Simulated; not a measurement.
An input:

```yaml
crystal:
  lattice:
    - [0.0, 2.5353317225, 2.5353317225]
    - [2.5353317225, 0.0, 2.5353317225]
    - [2.5353317225, 2.5353317225, 0.0]
  atoms:
    - { symbol: Yb, position: [0.0, 0.0, 0.0] }
hamiltonian:
  xc: pbesol
  pseudopotentials:
    kind: paw_fr
    paw:
      Yb: "pseudopotentials/Yb.paw"
basis:
  ecutwfc: 420
  fft_grid_basis: typed
kpoints:
  mp_grid: { grid: [11, 11, 11], shift: [0, 0, 0] }
magnetization:
  noncollinear: true
  spin_orbit: true
scf:
  occupations: { method: fermi_dirac, width: 0.1 }
```

Output

```
Warning: the record states the generating functional pbe (its physics header spells it `PBE`), which answers neither for hamiltonian.xc's functional nor for the pbesol family's — results may be inconsistent (PPs are generated against a specific XC)
Engine: dft, x86_64-unknown-linux-gnu
Pseudopotentials: kind: paw_fr
Pseudopotential: Yb, paw_fr, valence charge 24, recommended cutoff 420 eV (normal) 
Functional definition: PBEsol
  exchange = pbesol_x
  correlation = pbesol_c
non-collinear run that drives no moment, with spin-orbit: no starting moment large enough to seed its density (crystal.atoms[].spin), no starting occupations that ask for one, no magnetisation constraint and no magnetic field, so the semilocal B_xc is pinned to zero
Crystal: 1 atoms, lattice volume = 32.594 Å³
Basis set: ecut = 420 eV, 609 PW (Γ)
Bands: 32, of which v1, the nominal top of the filled ones, is band 24 counted from 1 (23 counted from 0)
Symmetry: 48 space group operations + 48 with time reversal
Magnetic group: BNS 225.117 (UNI 1619), of the structure as read, at distance tolerance 3.2e-5 Å
k-points: 56 of 1331
Projection manifold: j_resolved (fully-relativistic pseudo-atomic orbitals)
Non-local potential: Yb, projectors of the file, l = 0: 3, l = 1: 4, l = 2: 4, l = 3: 6
PAW form: soft (Blöchl's): semilocal exchange-correlation on the pseudo side does not see the compensation charge
PAW frozen core: Yb, regenerated for the run's functional, and the local potential with it (the file was generated under x = pbe(κ = 0.804, μ = 0.2195149727645171), c = pbe(β = 0.06672455060314922))
PAW one-centre angular grid: Yb, 590 points (default); XC on 64 Gauss nodes
Initial density: superposition of atomic densities (chi_scale 0.1, normalization cell)
Initial wavefunctions: pseudopotential atomic-orbital guess
Functional: x = pbesol(κ = 0.804, μ = 0.12345679012345678), c = pbesol(β = 0.046)
SCF iter   1: F=—  HF=-13692.310340 eV  |F-HF|=—  |Δ(HF+E_count)|=         —  Δρ=1.04e-1  dr2=2.99e0  dr2_m=0.00e0 (ungated)  ethr=3.10e-3  |M|=0.00e0 ∫|m|=0.00e0 μB  |m|>n=0.0e0 m-floor=0.0e0 τ_xc=0.0e0  β_m=0.30  ⟨swp⟩=7.4  Hψ=4782  notcnv=0
spin=Noncollinear: Kerker preconditioning applied to the charge; magnetization (m_x, m_y, m_z) channels mix plain (no charge-response kernel on spin).
SCF iter   2: F=—  HF=-13693.292210 eV  |F-HF|=—  |Δ(HF+E_count)|=   9.82e-1  Δρ=1.10e-1  dr2=2.81e0  dr2_m=0.00e0 (ungated)  ethr=3.10e-3  |M|=0.00e0 ∫|m|=0.00e0 μB  |m|>n=0.0e0 m-floor=0.0e0 τ_xc=0.0e0  β_m=0.15  ⟨swp⟩=4.1  Hψ=3091  notcnv=0  defer=2
SCF iter   3: F=—  HF=-13692.476886 eV  |F-HF|=—  |Δ(HF+E_count)|=   8.15e-1  Δρ=7.79e-2  dr2=1.44e0  dr2_m=0.00e0 (ungated)  ethr=3.10e-3  |M|=0.00e0 ∫|m|=0.00e0 μB  |m|>n=0.0e0 m-floor=0.0e0 τ_xc=0.0e0  β_m=0.61  ⟨swp⟩=2.9  Hψ=1911  notcnv=0  defer=28
SCF iter   4: F=—  HF=-13692.191199 eV  |F-HF|=—  |Δ(HF+E_count)|=   2.86e-1  Δρ=4.36e-2  dr2=5.43e-1  dr2_m=0.00e0 (ungated)  ethr=3.10e-3  |M|=0.00e0 ∫|m|=0.00e0 μB  |m|>n=0.0e0 m-floor=0.0e0 τ_xc=0.0e0  β_m=0.56  ⟨swp⟩=3.4  Hψ=2126  notcnv=0  defer=28
SCF iter   5: F=—  HF=-13692.171646 eV  |F-HF|=—  |Δ(HF+E_count)|=   1.96e-2  Δρ=2.02e-2  dr2=1.01e-1  dr2_m=0.00e0 (ungated)  ethr=2.26e-3  |M|=0.00e0 ∫|m|=0.00e0 μB  |m|>n=0.0e0 m-floor=0.0e0 τ_xc=0.0e0  β_m=0.78  ⟨swp⟩=1.7  Hψ=1137  notcnv=0  defer=10
SCF iter   6: F=—  HF=-13692.167842 eV  |F-HF|=—  |Δ(HF+E_count)|=   3.80e-3  Δρ=1.41e-2  dr2=5.12e-2  dr2_m=0.00e0 (ungated)  ethr=4.22e-4  |M|=0.00e0 ∫|m|=0.00e0 μB  |m|>n=0.0e0 m-floor=0.0e0 τ_xc=0.0e0  β_m=0.67  ⟨swp⟩=1.0  Hψ=924  notcnv=0  defer=10
SCF iter   7: F=—  HF=-13692.166146 eV  |F-HF|=—  |Δ(HF+E_count)|=   1.70e-3  Δρ=1.02e-2  dr2=2.75e-2  dr2_m=0.00e0 (ungated)  ethr=2.13e-4  |M|=0.00e0 ∫|m|=0.00e0 μB  |m|>n=0.0e0 m-floor=0.0e0 τ_xc=0.0e0  β_m=0.34  ⟨swp⟩=1.1  Hψ=906  notcnv=0  defer=10
SCF iter   8: F=—  HF=-13692.164287 eV  |F-HF|=—  |Δ(HF+E_count)|=   1.86e-3  Δρ=9.97e-4  dr2=3.04e-4  dr2_m=0.00e0 (ungated)  ethr=1.15e-4  |M|=0.00e0 ∫|m|=0.00e0 μB  |m|>n=0.0e0 m-floor=0.0e0 τ_xc=0.0e0  β_m=0.30  ⟨swp⟩=1.1  Hψ=915  notcnv=0  defer=10
SCF iter   9: F=—  HF=-13692.164310 eV  |F-HF|=—  |Δ(HF+E_count)|=   2.27e-5  Δρ=1.05e-3  dr2=3.19e-4  dr2_m=0.00e0 (ungated)  ethr=1.27e-6  |M|=0.00e0 ∫|m|=0.00e0 μB  |m|>n=0.0e0 m-floor=0.0e0 τ_xc=0.0e0  β_m=0.30  ⟨swp⟩=2.1  Hψ=1543  notcnv=0  defer=10
SCF iter  10: F=—  HF=-13692.164297 eV  |F-HF|=—  |Δ(HF+E_count)|=   1.29e-5  Δρ=7.04e-4  dr2=1.20e-4  dr2_m=0.00e0 (ungated)  ethr=1.27e-6  |M|=0.00e0 ∫|m|=0.00e0 μB  |m|>n=0.0e0 m-floor=0.0e0 τ_xc=0.0e0  β_m=0.65  ⟨swp⟩=1.4  Hψ=1068  notcnv=0  defer=10
SCF iter  11: F=—  HF=-13692.164292 eV  |F-HF|=—  |Δ(HF+E_count)|=   5.48e-6  Δρ=2.72e-4  dr2=1.82e-5  dr2_m=0.00e0 (ungated)  ethr=5.00e-7  |M|=0.00e0 ∫|m|=0.00e0 μB  |m|>n=0.0e0 m-floor=0.0e0 τ_xc=0.0e0  β_m=0.82  ⟨swp⟩=1.0  Hψ=891  notcnv=0  defer=10
SCF iter  12: F=—  HF=-13692.164290 eV  |F-HF|=—  |Δ(HF+E_count)|=   1.24e-6  Δρ=9.28e-5  dr2=2.19e-6  dr2_m=0.00e0 (ungated)  ethr=7.59e-8  |M|=0.00e0 ∫|m|=0.00e0 μB  |m|>n=0.0e0 m-floor=0.0e0 τ_xc=0.0e0  β_m=0.70  ⟨swp⟩=1.2  Hψ=931  notcnv=0  defer=10
SCF iter  13: F=-13692.164290 eV  HF=-13692.164290 eV  |F-HF|=3.09e-9  |Δ(HF+E_count)|=   1.61e-7  Δρ=4.14e-6  dr2=4.79e-9  dr2_m=0.00e0 (ungated)  ethr=4.17e-10  |M|=0.00e0 ∫|m|=0.00e0 μB  |m|>n=0.0e0 m-floor=0.0e0 τ_xc=0.0e0  ⟨swp⟩=3.0  Hψ=3444  notcnv=0
SCF 1 converged in 13 iterations: F = -13692.164290 eV  dr2 = 4.79e-9
SCF converged after 13 iterations
Magnetization: |M| = 0.0000 μB,  M = (+0.0000, +0.0000, +0.0000) μB
Absolute magnetization: 0.0000 μB (∫|m|)
  site 0: m = (+0.0000, +0.0000, +0.0000) μB, |m| = 0.0000 μB  (R = 1.48 Å)
Free energy (F): -13692.164290 eV
Harris-Foulkes:  -13692.164290 eV  (|F-HF|=3.09e-9)
Internal energy: -13692.044208 eV  (E = F + TS)
E sigma→0 (E₀):  -13692.104249 eV
Entropy (-TS):   -0.120082 eV (-120.082 meV/atom)
Fermi energy:    11.818406 eV
--- Per-component energies (eV) ---
  E_band       = 14.962516
  E_kinetic    = 358.041477
  E_local      = -6066.241413  (includes V_loc(G=0)·N_el)
  E_nonlocal   = 544.995411
  E_hartree    = 2629.930731
  E_xc         = -163.015430
  E_vxc        = -204.024871  (∫ρ·V_xc dr)
  E_paw        = -7247.108574  (= ΣΔE_a)
  E_vpaw       = 122.337120  (= ΣTr[D̂ρ^β])
  E_aug_tail   = 0.000003  (compensation charges beyond the density's cutoff)
  E_ewald      = -3749.779901
  E_core_change = 1.133488  (= ΣΔE_core)
  E_smearing   = -0.120082  (= −TS)
  E_closure    = 0.000000  (closes the sum)
  Σ components = -13692.164290   (vs F -13692.164290, Δ=0.00e0)
```

A run of the calculation behind this took 3.3 s of wall time on 4 threads (processor not recorded). The program was a development build.
